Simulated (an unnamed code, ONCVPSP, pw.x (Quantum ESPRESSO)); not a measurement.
silicon: does the ONCV potential hold in the solid?

| Quantity | Value |
| --- | --- |
| Element | Si (Z = 14) |
| Generator | ONCVPSP 4.0.1.1 (patched build) |
| Type | optimised norm-conserving Vanderbilt (ONCV) |
| Functional | LDA (Perdew-Wang 92) |
| Relativity | scalar-relativistic |
| Frozen core | [Ne] |
| Valence charge | 4 |
| Reference configuration | 3s2 3p2 |
| Partial waves | 3s: rc 1.65 bohr, ncon 4, nbas 8, qcut 4 1/bohr, 2 projectors, debl 0.5 Ha; 3p: rc 1.70 bohr, ncon 4, nbas 9, qcut 4.7 1/bohr, 1 projector |
| Local potential | polynomial inside 1.15 bohr (lpopt 5, dvloc0 6 Ha) |
| Core correction | Teter function, fcfact 2.75, rcfact 1.2 |

Crystal test: bcc Si in pw.x 7.5, no spin, 15³ k-points, Fermi–Dirac smearing 0.01 Ry, cutoffs 60/240 Ry. The reference is all-electron LAPW (unnamed code) with the same functional, mesh and smearing; V0 and B0 come from Birch–Murnaghan fits to the pressures at five volumes. Errors are pseudo minus all-electron; Δ is the rms difference of the E(V) curves that follow from these fits, minima aligned, over ±6 % about the mean V0. Mesh and smearing are coarse, so the numbers serve the comparison and aren't converged zero-temperature values; the lattice is a test structure that the element need not adopt.

All-electron: a0 = 3.045 Å (V0 = 14.12 Å³/atom), B0 = 101.1 GPa.

Q: How far does the potential miss the all-electron equation of state?

A: mean pressure error (GPa): +4.93; a0 (Å): 3.091; a0 error (%): +1.52; B0 error (%): -4.0; Δ (meV/atom): 14.2. This is a poor potential for the solid.

```tsv
V (Å³/atom)	P all-electron (GPa)	P pseudo (GPa)
13.383	6.06	11.85
13.735	2.95	8.27
14.087	0.22	5.11
14.439	-2.17	2.33
14.791	-4.26	-0.12
```

Q: At the middle volume, how do free energy and pressure move when the wave cutoff is lowered (ecutrho kept at four times it)?

A:

```csv
cutoff (Ry),shift of F (meV/atom),shift of P (GPa)
27,+11.4,-0.08
36,+4.0,-0.00
48,+2.4,+0.03
```

The run at the middle volume (120 k-points, 6 iterations) took about 11 s on one core of a shared host (Neoverse-N1, 64 threads, 124 GiB, load 55).
